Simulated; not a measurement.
**Two states of BaYFe₂O₄**

```
Y Ba Fe O
1.0
     4.06313   -0.01643    0.00733
    -0.01634    3.98960    0.06374
     0.01410    0.12322    7.68926
Y Ba Fe O
1 1 2 4
Direct
  0.04072 0.03587 0.51443
  0.00574 0.95534 0.98913
  0.53862 0.53574 0.25244
  0.53000 0.53947 0.70075
  0.52273 0.52092 0.99198
  0.43406 0.02099 0.27733
  0.98107 0.46852 0.29370
  0.00743 0.47846 0.70167
```

The numbers come from plane-wave PAW DFT: PBE, with U_eff = 2.76 eV on Fe d (all-electron-ortho-atomic projectors), 420 eV, 5×5×3 Γ-centred k points, fermi-dirac occupations (width 0.1 eV). Nothing was relaxed.

State A: Fe3 up, Fe4 down (collinear spin). State B: Fe3 down, Fe4 down (collinear spin).

Task: Which state is lower, and how do they differ?

Result: State B is lower by 2.2 meV an atom at zero smearing; in free energy at this smearing B lies -3.2 meV an atom from A. So small a gap isn't resolved on this mesh where a state is a metal.

| state | free energy (meV/atom) | largest moment in a small sphere (μB) | net moment (μB/cell) | gap on mesh (eV) | pressure (GPa) | largest force (eV/Å) |
| --- | --- | --- | --- | --- | --- | --- |
| A | 3.2 | 3.48 | 1.09 | metal | -4.3 | 2.79 |
| B | 0.0 | 3.51 | 7.83 | metal | -4.5 | 2.83 |

Origin: a cell with a point defect, so it need not be a known compound. Caveats: another magnetic order, which this cell may not hold, can open a gap; the k mesh is coarse if the cell is a metal; atoms or cell far from equilibrium.

Cost: of two timed runs behind this (inputs of 8 atoms), the shorter took 2 min of wall time and the longer 2.1 min, on one thread (processor not recorded). The program was a development build.
